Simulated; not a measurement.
Li6Br3N, relaxation

The command:

```bash
dft run input.yaml --threads 2 --pin off --max-ram 3584MiB --backend cpu --events-out ev --progress --plain --runs-dir out
```

The input file (plane waves):

```yaml
crystal:
  lattice:
    - [0.0, 4.41901, 4.41901]
    - [4.41901, 0.0, 4.41901]
    - [4.41901, 4.41901, 0.0]
  atoms:
    - { symbol: Br, position: [0.0, 0.0, 0.0] }
    - { symbol: Br, position: [0.25, 0.25, 0.25] }
    - { symbol: Br, position: [0.75, 0.75, 0.75] }
    - { symbol: "N", position: [0.5, 0.5, 0.5] }
    - { symbol: Li, position: [0.6779, 0.3221, 0.6779] }
    - { symbol: Li, position: [0.6779, 0.3221, 0.3221] }
    - { symbol: Li, position: [0.3221, 0.6779, 0.3221] }
    - { symbol: Li, position: [0.3221, 0.6779, 0.6779] }
    - { symbol: Li, position: [0.6779, 0.6779, 0.3221] }
    - { symbol: Li, position: [0.3221, 0.3221, 0.6779] }
  symmetry: { tolerance: 0.0003 }
kpoints:
  mp_grid: { grid: [5, 5, 5], shift: [0, 0, 0] }
magnetization:
  spin_polarized: false
scf:
  occupations: { method: fermi_dirac }
  lower_state_search: "off"
hamiltonian:
  pseudopotentials: { kind: paw }
  xc: r2scan
basis:
  ecutwfc: 500
  fft_grid_basis: typed
relax:
  max_steps: 80
output:
  forces: true
  stress: true
  eigenvalues: true
  bader: true
  populations: true
  elf: true
  write_potential: true
  volumetric_format: npy
  dos:
    e_range: [-12, 8]
    de: 0.05
    projected: { site_lists: { Br: [Br], Li: [Li], "N": ["N"] } }
checkpoint:
  read: saved_state
```

Origin of the cell: a known structure type with other elements, at an estimated volume, so it need not be a known compound.

The smearing width isn't typed, so it takes its default of 0.1 eV.

The saved state is a converged single point of the same cell.

Steps:

```
step  ΔF (meV/atom)  max force component (eV/Å)  SCF iterations  step was
   1            0.0                       5.564               5  accepted
   2         -274.8                       2.875               5  accepted
   3         -420.6                       0.466               6  accepted
   4         -426.0                       0.079               5  accepted
   5         -426.1                       0.000               5  accepted
   6         -426.1                       0.000               2  accepted
```

Step 1, with forces in eV/Å:

```xyz
10
Lattice="0.000 4.419 4.419 4.419 0.000 4.419 4.419 4.419 0.000" Properties=species:S:1:pos:R:3:forces:R:3 pbc="T T T" step=1
Br    0.000    0.000    0.000    0.000    0.000    0.000
Br    2.210    2.210    2.210    0.000    0.000    0.000
Br    6.629    6.629    6.629    0.000    0.000    0.000
N     4.419    4.419    4.419    0.000    0.000    0.000
Li    4.419    5.991    4.419    0.000    5.564    0.000
Li    2.847    4.419    4.419   -5.564    0.000    0.000
Li    4.419    2.847    4.419    0.000   -5.564    0.000
Li    5.991    4.419    4.419    5.564    0.000    0.000
Li    4.419    4.419    5.991    0.000    0.000    5.564
Li    4.419    4.419    2.847    0.000    0.000   -5.564
```

Step 2, with forces in eV/Å:

```xyz
10
Lattice="0.000 4.419 4.419 4.419 0.000 4.419 4.419 4.419 0.000" Properties=species:S:1:pos:R:3:forces:R:3 pbc="T T T" step=2
Br    0.000    0.000    0.000    0.000    0.000    0.000
Br    2.210    2.210    2.210    0.000    0.000    0.000
Br    6.629    6.629    6.629    0.000    0.000    0.000
N     4.419    4.419    4.419    0.000    0.000    0.000
Li    4.419    6.102    4.419    0.000    2.875    0.000
Li    2.736    4.419    4.419   -2.875    0.000    0.000
Li    4.419    2.736    4.419    0.000   -2.875    0.000
Li    6.102    4.419    4.419    2.875    0.000    0.000
Li    4.419    4.419    6.102    0.000    0.000    2.875
Li    4.419    4.419    2.736    0.000    0.000   -2.875
```

Step 3, with forces in eV/Å:

```xyz
10
Lattice="0.000 4.419 4.419 4.419 0.000 4.419 4.419 4.419 0.000" Properties=species:S:1:pos:R:3:forces:R:3 pbc="T T T" step=3
Br    0.000    0.000    0.000    0.000    0.000    0.000
Br    2.210    2.210    2.210    0.000    0.000    0.000
Br    6.629    6.629    6.629    0.000    0.000    0.000
N     4.419    4.419    4.419    0.000    0.000    0.000
Li    4.419    6.257    4.419    0.000    0.466    0.000
Li    2.581    4.419    4.419   -0.466    0.000    0.000
Li    4.419    2.581    4.419    0.000   -0.466    0.000
Li    6.257    4.419    4.419    0.466    0.000    0.000
Li    4.419    4.419    6.257    0.000    0.000    0.466
Li    4.419    4.419    2.581    0.000    0.000   -0.466
```

Step 4, with forces in eV/Å:

```xyz
10
Lattice="0.000 4.419 4.419 4.419 0.000 4.419 4.419 4.419 0.000" Properties=species:S:1:pos:R:3:forces:R:3 pbc="T T T" step=4
Br    0.000    0.000    0.000    0.000    0.000    0.000
Br    2.210    2.210    2.210    0.000    0.000    0.000
Br    6.629    6.629    6.629    0.000    0.000    0.000
N     4.419    4.419    4.419    0.000    0.000    0.000
Li    4.419    6.290    4.419    0.000    0.079    0.000
Li    2.548    4.419    4.419   -0.079    0.000    0.000
Li    4.419    2.548    4.419    0.000   -0.079    0.000
Li    6.290    4.419    4.419    0.079    0.000    0.000
Li    4.419    4.419    6.290    0.000    0.000    0.079
Li    4.419    4.419    2.548    0.000    0.000   -0.079
```

Step 6, with forces in eV/Å:

```xyz
10
Lattice="0.000 4.419 4.419 4.419 0.000 4.419 4.419 4.419 0.000" Properties=species:S:1:pos:R:3:forces:R:3 pbc="T T T" step=6
Br    0.000    0.000    0.000    0.000    0.000    0.000
Br    2.210    2.210    2.210    0.000    0.000    0.000
Br    6.629    6.629    6.629    0.000    0.000    0.000
N     4.419    4.419    4.419    0.000    0.000    0.000
Li    4.419    6.297    4.419    0.000    0.000    0.000
Li    2.541    4.419    4.419    0.000    0.000    0.000
Li    4.419    2.541    4.419    0.000    0.000    0.000
Li    6.297    4.419    4.419    0.000    0.000    0.000
Li    4.419    4.419    6.297    0.000    0.000    0.000
Li    4.419    4.419    2.541    0.000    0.000    0.000
```

```
Free energy lowered by  : 426.1 meV/atom
Final pressure          : 1.21 GPa
Relaxation steps listed : 6
```

Caveats: the SCF threshold is looser than advised for a stress; the given cell is far from equilibrium, with atoms too close or a volume far off; the relaxation held the start's symmetry, so the end may be a saddle point.

Time: 44 s on 2 threads of AMD EPYC 9R45 96-Core Processor (Zen 5), on a shared host, peak memory 1 GiB, from a saved density.
